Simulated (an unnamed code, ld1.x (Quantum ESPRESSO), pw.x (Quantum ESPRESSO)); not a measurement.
## From atom to crystal: TM potential for V (Z = 23)

vanadium (V), norm-conserving Troullier–Martins (Kleinman–Bylander form), made with ld1.x (Quantum ESPRESSO) 7.5 (PBE, scalar-relativistic). Core [Ar], reference 3d3.5 4s1.5 4p0. Waves: 4s (bound): rc 2.50 bohr; 4p (bound, empty): rc 3.55 bohr; 3d (bound): rc 2.45 bohr. Local part: all-electron potential smoothed inside 3.55 bohr (lloc = -1). Core correction: a·sin(br)/r model core, default radius (core density twice the valence density).

Atomic tests: cutoffs needed: 45 Ry and 50 Ry (the cutoffs (Ry, on a coarse ladder) from which the occupation-weighted sum of valence levels, in a spherical-Bessel basis at the reference potential, stays within 10 and 1 mRy of its value at 400 Ry); ghost test: no extra level below or beside the all-electron valence levels (s, p, d, f tested) (spherical-Bessel basis up to 400 Ry, 20 bohr box); configuration tests: 1 of 7 tests not solved or not reliable.

Crystal test: bcc V in pw.x 7.5, no spin, 15³ k-points, Fermi–Dirac smearing 0.01 Ry, cutoffs 60/240 Ry. The lattice is a test structure that the element need not adopt, and mesh and smearing are coarse.

pw.x input:

```
&control
  calculation='scf', prefix='x', pseudo_dir='./', outdir='./tmp', tstress=.true., disk_io='none'
/
&system
  ibrav=0, nat=1, ntyp=1, ecutwfc=60, ecutrho=240, nbnd=9,
  occupations='smearing', smearing='fd', degauss=0.01
/
&electrons
  conv_thr=1e-09, mixing_beta=0.4, electron_maxstep=70
/
ATOMIC_SPECIES
V 1.0 V.UPF
CELL_PARAMETERS angstrom
  -1.49736575 1.49736575 1.49736575
  1.49736575 -1.49736575 1.49736575
  1.49736575 1.49736575 -1.49736575
ATOMIC_POSITIONS crystal
V 0.0000 0.0000 0.0000
K_POINTS automatic
15 15 15 0 0 0
```

```bash
pw.x < V.scf.in > V.scf.out
```

Problem. How does the run end?

Solution. It converges; the pressure is 16.63 GPa against 0.92 GPa from all-electron LAPW. The largest radius (3.55 bohr) exceeds half the bond length (2.45 bohr), so the spheres overlap, which is one possible source of error among others. This is a poor potential for the solid. Atomic configuration tests: 1 of 7 tests not solved or not reliable. The log shows:

```
     number of electrons       =         5.00
     number of Kohn-Sham states=            9
     kinetic-energy cutoff     =      60.0000  Ry
     charge density cutoff     =     240.0000  Ry
     scf convergence threshold =      1.0E-09
     Exchange-correlation= PBE
     number of k points=   120  Fermi-Dirac smearing, width (Ry)=  0.0100
     iteration #  1     ecut=    60.00 Ry     beta= 0.40
     total energy              =     -17.78937373 Ry
     estimated scf accuracy    <       0.11319790 Ry
     iteration #  2     ecut=    60.00 Ry     beta= 0.40
     total energy              =     -17.79972662 Ry
     estimated scf accuracy    <       0.00524957 Ry
     iteration #  3     ecut=    60.00 Ry     beta= 0.40
     total energy              =     -17.80075049 Ry
     estimated scf accuracy    <       0.00020170 Ry
     iteration #  4     ecut=    60.00 Ry     beta= 0.40
     total energy              =     -17.80075385 Ry
     estimated scf accuracy    <       0.00001763 Ry
     iteration #  5     ecut=    60.00 Ry     beta= 0.40
     total energy              =     -17.80075742 Ry
     estimated scf accuracy    <       0.00000004 Ry
     iteration #  6     ecut=    60.00 Ry     beta= 0.40
     total energy              =     -17.80075740 Ry
     estimated scf accuracy    <       0.00000004 Ry
     iteration #  7     ecut=    60.00 Ry     beta= 0.40
     the Fermi energy is    11.3650 ev
!    total energy              =     -17.80075741 Ry
     estimated scf accuracy    <          1.4E-11 Ry
     smearing contrib. (-TS)   =      -0.00731477 Ry
     The total energy is F=E-TS. E is the sum of the following terms:
     one-electron contribution =       8.17483412 Ry
     hartree contribution      =       0.58163287 Ry
     xc contribution           =     -10.47334812 Ry
     ewald contribution        =     -16.07656151 Ry
     convergence has been achieved in   7 iterations
          total   stress  (Ry/bohr**3)                   (kbar)     P=      166.34
     Message from routine punch:
     Nothing written, as per user request (disk_io='none')
```

Run time: one of the runs behind this took 1.6 s (wall time) on one thread of Arm Neoverse V2. The machine was shared, so the time is rough.
